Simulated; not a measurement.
A generator proposed this cell of Zn₃SeS₂.

```
CELL_PARAMETERS angstrom
3.83185 0.00000 0.00000
-1.91592 3.31848 0.00000
0.00000 0.00000 18.78729
ATOMIC_POSITIONS crystal
Zn 0.00000 0.00000 0.00000
Zn 0.00000 0.00000 0.50000
Zn 0.33333 0.66667 0.16667
Zn 0.66667 0.33333 0.66667
Zn 0.66667 0.33333 0.33333
Zn 0.33333 0.66667 0.83333
Se 0.66667 0.33333 0.45833
Se 0.33333 0.66667 0.95833
S 0.00000 0.00000 0.12500
S 0.00000 0.00000 0.62500
S 0.33333 0.66667 0.29167
S 0.66667 0.33333 0.79167
```

The calculation used an electronic-structure code, DFT PBE, scalar-relativistic, plane waves, PAW. Plane waves to 420 eV, a k mesh through Γ of 6×6×1 on the computed 12-atom cell and Gaussian smearing (0.10 eV); no spin polarisation.

The zero of energy is the elements' standard structures at the same level; no fitted shifts are applied.

Question: Estimate its pressure, forces and energy as it stands.

Answer: The pressure is 5.3 GPa (the mean over three directions, positive in compression), the largest force is 0.76 eV/Å, and the energy is −0.74 eV/atom against the elements. The shortest distance is 2.35 Å.

Question: Is it a good guess?

Answer: A good one: relaxing gains about 0.03 eV/atom in 7 ionic steps and ends at −0.774 eV/atom on the finer mesh. The symmetry stays P6_3mc (No. 186). The volume per atom grows by 6.8 %, from 19.9 to 21.3 Å³. The shortest distance goes from 2.35 Å (Zn–S and Zn–Se) to 2.36 Å (Zn–S). Conventional cell: a = 3.916 Å, c = 19.219 Å. Around Zn on its first site lie 1 S at 2.36 Å and 3 Se at 2.44 Å; around Se lie 4 Zn at 2.44–2.48 Å; around S on its first site lie 4 Zn at 2.36–2.38 Å; 3 more sites not described.

The last run used a 12×12×2 mesh (in the run's order of axes) for its 12-atom cell and Gaussian smearing of 0.02 eV. The reference forms of S and Se are held partly by dispersion forces, which this level lacks. The relaxation can't lower the symmetry of the start, and the grade says only how near the guess is to its own end. A structure relaxed within its symmetry needn't be a true minimum.

Wall-clock times with 12 atoms in the input, where recorded: PBE single point, 13 s; PBE cell relaxation (2 runs), 82 s to 3.7 min each. They ran on one thread of Arm Neoverse V2. Launch command: `dft run input.yaml --threads 1 --pin off --max-ram 2560MiB --backend cpu --events-out ev --progress --plain --runs-dir out`. Each time covers all that its run computed. The hosts were shared, and the program was a development build.
